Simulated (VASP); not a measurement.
# A VASP 6.6.1 relaxation on ZrSe2

INCAR

```
SIGMA = 0.02
LREAL = .FALSE.
NELM = 54
NBANDS = 19
AMIX = 0.6
EDIFF = 1E-7
ISMEAR = -1
LCHARG = .FALSE.
NSW = 40
GGA = CA
LWAVE = .FALSE.
ENCUT = 600
ADDGRID = .TRUE.
ISIF = 3
PREC = Accurate
IBRION = 2
EDIFFG = -5E-3
LASPH = .TRUE.
```

KPOINTS

```
KPOINTS created by Atomic Simulation Environment
0
Gamma
6 6 6
0 0 0
```

POSCAR

```
Zr Se
 1.0000000000000000
     0.0000000000000000    3.2954923441682658    3.2954923441682658
     3.2954923441682658   -0.0000000000000000    3.2954923441682658
     3.2954923441682658    3.2954923441682658    0.0000000000000000
 Zr  Se
   1   2
Cartesian
  0.0000000000000000 -0.0000000000000000 -0.0000000000000000
  1.6477461720841329  1.6477461720841329  1.6477461720841329
  4.9432385162523982  4.9432385162523982  4.9432385162523982
```

The recommended LDA PAW datasets give the neutral cell 24 valence electrons.

Command

```
mpirun -np 1 vasp_std
```

Problem. Predict the outcome of this run.

Solution. It converged. Results: relaxed cell vector lengths 4.569, 4.569, 4.569 Å; relaxed cell volume 67.46 Å³.

OSZICAR

```
N       E                     dE             d eps       ncg     rms          rms(c)
DAV:   1     0.171944665943E+03    0.17194E+03   -0.12562E+04   608   0.129E+03
DAV:   2    -0.120698175518E+02   -0.18401E+03   -0.17985E+03   756   0.279E+02
DAV:   3    -0.225606258467E+02   -0.10491E+02   -0.10385E+02   935   0.592E+01
DAV:   4    -0.229561539622E+02   -0.39553E+00   -0.39443E+00   885   0.895E+00
DAV:   5    -0.229610721939E+02   -0.49182E-02   -0.49172E-02   810   0.988E-01    0.111E+01
DAV:   6    -0.217509834012E+02    0.12101E+01   -0.22099E+01   691   0.203E+01    0.695E+00
DAV:   7    -0.208762138099E+02    0.87477E+00   -0.10208E+01   647   0.146E+01    0.352E+00
DAV:   8    -0.207573556771E+02    0.11886E+00   -0.11078E+00   704   0.517E+00    0.726E-01
DAV:   9    -0.207450691574E+02    0.12287E-01   -0.41031E-02   728   0.119E+00    0.376E-01
DAV:  10    -0.207415748105E+02    0.34943E-02   -0.14058E-02   718   0.538E-01    0.128E-01
...
DAV:   7    -0.208117655640E+02    0.53769E-08   -0.27121E-08   349   0.138E-03
   5 F= -.20811766E+02 E0= -.20810939E+02  d E =-.350628E-05
       N       E                     dE             d eps       ncg     rms          rms(c)
DAV:   1    -0.208118092860E+02   -0.43717E-04   -0.11304E-03   754   0.267E-01    0.545E-02
DAV:   2    -0.208117752121E+02    0.34074E-04   -0.18134E-04   693   0.109E-01    0.125E-02
DAV:   3    -0.208117719432E+02    0.32689E-05   -0.40386E-05   695   0.269E-02    0.468E-03
DAV:   4    -0.208117714424E+02    0.50083E-06   -0.53977E-06  1018   0.136E-02    0.442E-03
DAV:   5    -0.208117715594E+02   -0.11705E-06   -0.24196E-07   622   0.330E-03    0.229E-03
DAV:   6    -0.208117716338E+02   -0.74386E-07   -0.14708E-07   616   0.227E-03
   6 F= -.20811772E+02 E0= -.20810945E+02  d E =-.957612E-05
```

| ionic step | ΔE (meV/atom) | volume (Å³) | largest force (eV/Å) | pressure (GPa) | electronic steps |
| --- | --- | --- | --- | --- | --- |
| 1 | 0.0 | 71.58 | 0.000 | -5.19 | 14 |
| 2 | -1.7 | 63.87 | 0.000 | 6.09 | 11 |
| 3 | -23.4 | 67.50 | 0.000 | -0.05 | 10 |
| 4 | -23.4 | 67.42 | 0.000 | 0.07 | 7 |
| 5 | -23.4 | 67.50 | 0.000 | -0.05 | 7 |
| 6 | -23.4 | 67.46 | 0.000 | 0.00 | 6 |

On sound settings the LDA relaxation ends at 67.46 Å³.

Cost: the VASP run behind this (3 atoms in its input) took 3.2 min on one MPI rank of Intel Xeon Platinum 8488C. The host was shared with other jobs.
